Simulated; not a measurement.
Notes on LuHf$_{3}$B$_{8}$

```yaml
crystal:
  lattice:
    - [3.14264, -0.00502, -3.51270]
    - [-3.14160, 5.50699, 0.00880]
    - [3.14740, 0.00898, 3.51699]
  atoms:
    - { symbol: Hf, position: [0.01478, 0.00097, 0.00313] }
    - { symbol: Lu, position: [0.00152, 0.49798, 0.00322] }
    - { symbol: Hf, position: [0.50379, 0.00404, 0.50336] }
    - { symbol: Hf, position: [0.48635, 0.50104, 0.48461] }
    - { symbol: B, position: [0.41685, 0.33022, 0.91668] }
    - { symbol: B, position: [0.40604, 0.84184, 0.91750] }
    - { symbol: B, position: [0.92783, 0.32775, 0.41604] }
    - { symbol: B, position: [0.92239, 0.83758, 0.41686] }
    - { symbol: B, position: [0.08184, 0.16820, 0.57251] }
    - { symbol: B, position: [0.08475, 0.66661, 0.58061] }
    - { symbol: B, position: [0.57854, 0.17112, 0.08027] }
    - { symbol: B, position: [0.58701, 0.66747, 0.06994] }
```

Single point with r2SCAN, no spin polarisation. Cutoff 500 eV, PAW datasets, 4×3×4 (shifted by 0.5, 0, 0.5 steps) k mesh, fermi-dirac filling (width 0.0331 eV).

**Formation energy.** -0.98 eV an atom against the elements' usual phases (free molecules for gases, crystals otherwise, with no correction for O₂ or N₂), so it is bound against them; other compounds may still compete. Relaxing would lower it.
**Charges.** Bader charges in e: Lu +1.55, Hf +1.69, B -0.87 to -0.80. In the mean Hf gives up most and B takes most.
**At the Fermi level.** It is a metal, with about 2 states/eV a cell as the mean within 0.25 eV of the Fermi level, mostly Hf d (54 %), B p (25 %) and Lu d (18 %).
**Stress.** The pressure is 0.7 GPa (compression positive), so with the atoms held at these fractions the cell would first expand; the forces are large, so a full relaxation may end otherwise. The principal stresses -3.4, 1.3, 4.1 GPa differ, so its shape would change too.

Origin: a cell with a point defect, so it need not be a known compound. Caveats: the k mesh is coarse if the cell is a metal; atoms or cell far from equilibrium.

The run behind this (12 atoms in its input) needed 3.8 min of wall time on 2 threads (processor not recorded). The program was a development build.
